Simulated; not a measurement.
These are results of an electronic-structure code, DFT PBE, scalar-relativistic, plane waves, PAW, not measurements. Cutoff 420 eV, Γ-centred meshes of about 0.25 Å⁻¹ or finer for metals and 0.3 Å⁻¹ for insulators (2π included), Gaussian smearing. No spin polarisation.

These are static total energies at zero pressure.

Two relaxed structures of SiSbS3:

A.

```
Si Sb S
1.0
     6.49176    0.00000    0.00000
    -3.24588    5.62203    0.00000
     0.00000    0.00000    7.82442
Si Sb S
2 2 6
Cartesian
  0.0000 0.0000 6.6764
  0.0000 0.0000 1.1480
  3.2459 1.8740 7.4717
  0.0000 3.7480 0.3527
  4.4514 0.1174 5.9809
  1.1219 1.7083 5.9809
  4.1644 3.7963 5.9809
  -1.2055 5.5046 1.8436
  -0.9185 1.8257 1.8436
  2.1240 3.9137 1.8436
```

B.

```
Si Sb S
1.0
     3.24547   -5.60772    0.00000
     3.24547    5.60772    0.00000
    -2.18302    0.00000    7.44117
Si Sb S
2 2 6
Cartesian
  4.3072 0.0000 6.3038
  0.0007 0.0000 1.1374
  3.2455 1.8724 0.0000
  3.2455 -1.8724 0.0000
  3.2722 1.7921 5.6874
  3.2722 -1.7921 5.6874
  -0.1183 0.0000 5.6804
  1.0357 1.7921 1.7538
  1.0357 -1.7921 1.7538
  4.4262 0.0000 1.7608
```

Task: Which form is favoured at zero pressure, and by what margin per atom?

Result: They are level within the accuracy (2 meV/atom apart, with A the lower in these runs). A has space group P-3 (No. 147), 28.6 Å³/atom and a gap of 1.33 eV on its mesh; B has space group C2/m (No. 12), 27.1 Å³/atom and a gap of 1.14 eV. Counting S atoms around Sb and Si (those within 1.25 times the shortest such distance or 1.15 times the sum of covalent radii, 1.27 where that leaves under three; a plus sign parts nearer from farther groups), A has Si 3, Sb 3+3 and B has Si 3, Sb 6. A and B both hold Si–Si pairs. In A, Si is surrounded by 3 S at 2.16 Å and 1 Si at 2.30 Å; Sb has 3 S at 2.60 Å and 3 S at 3.20 Å; around S lie 1 Si at 2.16 Å and 1 Sb at 2.60 Å. In B, around Si lie 3 S at 2.16 Å and 1 Si at 2.27 Å; Sb is surrounded by 6 S at 2.82–2.83 Å; S on a site of symmetry 1 is surrounded by 1 Si at 2.16 Å and 2 Sb at 2.82 Å; 1 more site not described. Both come from trial cells of a structure search.

No dispersion correction is applied, so the spacing and binding between layers, chains or molecules are poorly described (P-3, C2/m), and this can change margins and order among such cells. Spin–orbit coupling, which can matter for Sb, is left out. Kohn–Sham gaps at this level usually fall short of measured ones. The missing spin–orbit coupling can work the other way here. With atoms moved at random, A and B came back.

Wall time of the runs, where recorded: PBE cell relaxation (2 runs, 10 atoms), 22 to 27 s each on one thread; PBE phonon run, 3.6 min on 3 threads. They ran on AMD EPYC 9R45 (Zen 5). Launch command of the longest: `dft run input.yaml --threads 3 --pin off --max-ram 7680MiB --backend cpu --events-out ev --progress --plain --runs-dir out`. The times give a sense of scale, and aren't a controlled comparison. The hosts were shared with other jobs. The program was a development build.
